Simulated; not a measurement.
An input:

```yaml
crystal:
  lattice:
    - [0.0, 2.3626096904, 2.3626096904]
    - [2.3626096904, 0.0, 2.3626096904]
    - [2.3626096904, 2.3626096904, 0.0]
  atoms:
    - { symbol: Co, position: [0.125, 0.125, 0.125], spin: 1.7 }
    - { symbol: Co, position: [0.875, 0.875, 0.875], spin: -1.7 }
hamiltonian:
  xc: lda
  pseudopotentials:
    kind: paw
    paw:
      Co: "pseudopotentials/Co.paw"
basis:
  ecutwfc: 420
  fft_grid_basis: typed
kpoints:
  mp_grid: { grid: [13, 13, 13], shift: [0, 0, 0] }
magnetization:
  spin_polarized: true
scf:
  occupations: { method: fermi_dirac, width: 0.05 }
  lower_state_search: "off"
output:
  stress: true
  write_density: true
  write_potential: true
  elf: true
  volumetric_format: npy
```

Output

```
Warning: the record states the generating functional pbe (its physics header spells it `PBE`), which answers neither for hamiltonian.xc's functional nor for the lda family's — results may be inconsistent (PPs are generated against a specific XC)
Engine: dft, aarch64-unknown-linux-gnu
Pseudopotentials: kind: paw
Pseudopotential: Co, paw, valence charge 17, recommended cutoff 420 eV (normal) 
Functional definition: SPW92
  exchange = slater_x
  correlation = pw_c
Crystal: 2 atoms, lattice volume = 26.376 Å³
Basis set: ecut = 420 eV, 531 PW (Γ)
Bands: 23, of which v1, the nominal top of the filled ones, is band 17 counted from 1 (16 counted from 0)
Symmetry: 24 space group operations
Space group: F-43m (ITA 216), of the structure as read, at distance tolerance 3.0e-5 Å
Magnetic group: BNS 227.130 (UNI 1632), of the structure as read, at distance tolerance 3.0e-5 Å
k-points: 84 of 2197 (time reversal used)
Non-local potential: Co, projectors of the file, l = 0: 3, l = 1: 2, l = 2: 3, l = 3: 1
PAW form: soft (Blöchl's): semilocal exchange-correlation on the pseudo side does not see the compensation charge
PAW frozen core: Co, regenerated for the run's functional, and the local potential with it (the file was generated under x = pbe(κ = 0.804, μ = 0.2195149727645171), c = pbe(β = 0.06672455060314922))
PAW one-centre angular grid: Co, 590 points (default); XC on 64 Gauss nodes
Initial density: superposition of atomic densities (chi_scale 0.1, normalization cell)
Starting moments: Σ|m| = 3.4 μB on 2 of 2 sites
Starting magnetic order: antiferromagnet; an inversion exchanges its spin sublattices: spin-degenerate at every k-point
Initial wavefunctions: pseudopotential atomic-orbital guess
Functional: x = slater, c = lda
iter 1 solved again at ethr=2.04e-3 eV; its pass at ethr=3.10e-3 eV (dr2=6.92e-1 eV) is discarded
SCF iter   1: F=—  HF=-10122.397581 eV  |F-HF|=—  |Δ(HF+E_count)|=         —  Δρ=1.07e-1 (↑1.07e-1 ↓1.07e-1)  dr2=6.96e-1  dr2_m=2.61e0  M=-0.000 μB ∫|m|=1.498 μB  β_m=0.30  ethr=2.04e-3  ⟨swp⟩=1.0  Hψ=20636  notcnv=0
spin=Collinear: Kerker preconditioning applied to the charge; magnetization (m = ρ↑ − ρ↓) channel mixes plain (no charge-response kernel on spin).
SCF iter   2: F=—  HF=-10122.489957 eV  |F-HF|=—  |Δ(HF+E_count)|=   9.24e-2  Δρ=8.96e-2 (↑8.96e-2 ↓8.96e-2)  dr2=3.98e-1  dr2_m=1.85e0  M=0.000 μB ∫|m|=1.295 μB  β_m=0.30  ethr=2.04e-3  ⟨swp⟩=2.0  Hψ=4612  notcnv=0
SCF iter   3: F=—  HF=-10122.476844 eV  |F-HF|=—  |Δ(HF+E_count)|=   1.31e-2  Δρ=7.37e-2 (↑7.37e-2 ↓7.37e-2)  dr2=6.43e-2  dr2_m=1.30e0  M=-0.000 μB ∫|m|=1.129 μB  β_m=0.30  ethr=1.17e-3  ⟨swp⟩=2.6  Hψ=5962  notcnv=0
SCF iter   4: F=—  HF=-10122.527238 eV  |F-HF|=—  |Δ(HF+E_count)|=   5.04e-2  Δρ=6.22e-2 (↑6.22e-2 ↓6.21e-2)  dr2=6.58e-3  dr2_m=9.31e-1  M=0.000 μB ∫|m|=0.981 μB  β_m=0.30  ethr=1.89e-4  ⟨swp⟩=2.8  Hψ=7670  notcnv=0  defer=22
...
SCF 1 converged in 18 iterations: F = -10122.743346 eV  dr2 = 3.36e-9
SCF converged after 18 iterations
Magnetization: -0.0000 μB (17.0000 up, 17.0000 down)
Absolute magnetization: 0.0000 μB (∫|ρ↑−ρ↓|, with the PAW one-centre terms)
Spin contamination: 0.0000 ħ² per cell (⟨S²⟩ above its minimum at these occupations)
Per-site moments (μB) at R_I (Å): [(-1.626834134717602e-5, 0.8440080045843961), (-2.1608301073821195e-5, 0.8440080045843961)]
Free energy (F): -10122.743346 eV
Harris-Foulkes:  -10122.743346 eV  (|F-HF|=3.07e-9)
Internal energy: -10122.711597 eV  (E = F + TS)
E sigma→0 (E₀):  -10122.727472 eV
Entropy (-TS):   -0.031749 eV (-15.875 meV/atom)
Fermi energy:    14.298193 eV
--- Per-component energies (eV) ---
  E_band       = -642.033102
  E_kinetic    = 918.856244
  E_local      = -6907.893398  (includes V_loc(G=0)·N_el)
  E_nonlocal   = 924.871202
  E_hartree    = 2913.085135
  E_xc         = -315.508454
  E_vxc        = -409.602847  (∫ρ·V_xc dr)
  E_paw        = -2912.809468  (= ΣΔE_a)
  E_vpaw       = -994.435550  (= ΣTr[D̂ρ^β])
  E_aug_tail   = 0.000068  (compensation charges beyond the density's cutoff)
  E_ewald      = -4744.149429
  E_core_change = 0.836501  (= ΣΔE_core)
  E_smearing   = -0.031749  (= −TS)
  E_closure    = -0.000000  (closes the sum)
  Σ components = -10122.743346   (vs F -10122.743346, Δ=0.00e0)
--- Stress (GPa, compression-positive) ---
        7.438949       0.000000       0.000000
        0.000000       7.438949      -0.000000
        0.000000      -0.000000       7.438949
  P = ⅓ Tr σ = 7.4389 GPa (74.389 kbar)
--- Band table (eV; the first three rows and the last of 168) ---
  k-point 0 ↑: bands = ["-80.5266", "-80.1320", "-44.3448", "-44.3448", "-44.3448", "-43.7675", "-43.7675", "-43.7675", "6.6877", "10.6803", "10.6803", "10.9390", "10.9390", "10.9390", "13.0253", "13.0253", "13.0253", "14.6596", "14.6596", "28.6866", "28.6866", "28.6866", "28.8848"]
  k-point 1 ↑: bands = ["-80.5222", "-80.1362", "-44.3488", "-44.3488", "-44.3443", "-43.7689", "-43.7635", "-43.7635", "6.8163", "10.6019", "10.6019", "10.9459", "11.0498", "11.0498", "12.9627", "13.0168", "13.0168", "14.6585", "14.6585", "26.3047", "27.7637", "27.7637", "29.6131"]
  k-point 2 ↑: bands = ["-80.5095", "-80.1482", "-44.3598", "-44.3598", "-44.3429", "-43.7728", "-43.7527", "-43.7527", "7.1944", "10.5109", "10.5109", "10.9734", "11.2175", "11.2175", "12.7847", "13.0130", "13.0130", "14.6508", "14.6508", "23.7741", "26.8844", "26.8844", "29.0453"]
  k-point 83 ↓: bands = ["-80.3444", "-80.3088", "-44.4806", "-44.4694", "-44.0983", "-44.0260", "-43.6481", "-43.6386", "9.8704", "9.9176", "11.3238", "11.4077", "11.8398", "12.0165", "12.3380", "12.5945", "14.8246", "14.8396", "16.1810", "17.2617", "17.5544", "18.2702", "29.4560"]
```

Time and hardware: the run behind this (2 atoms in its input) took 12 s on 2 threads of Arm Neoverse V1. The host was shared with other jobs. The program was a development build.
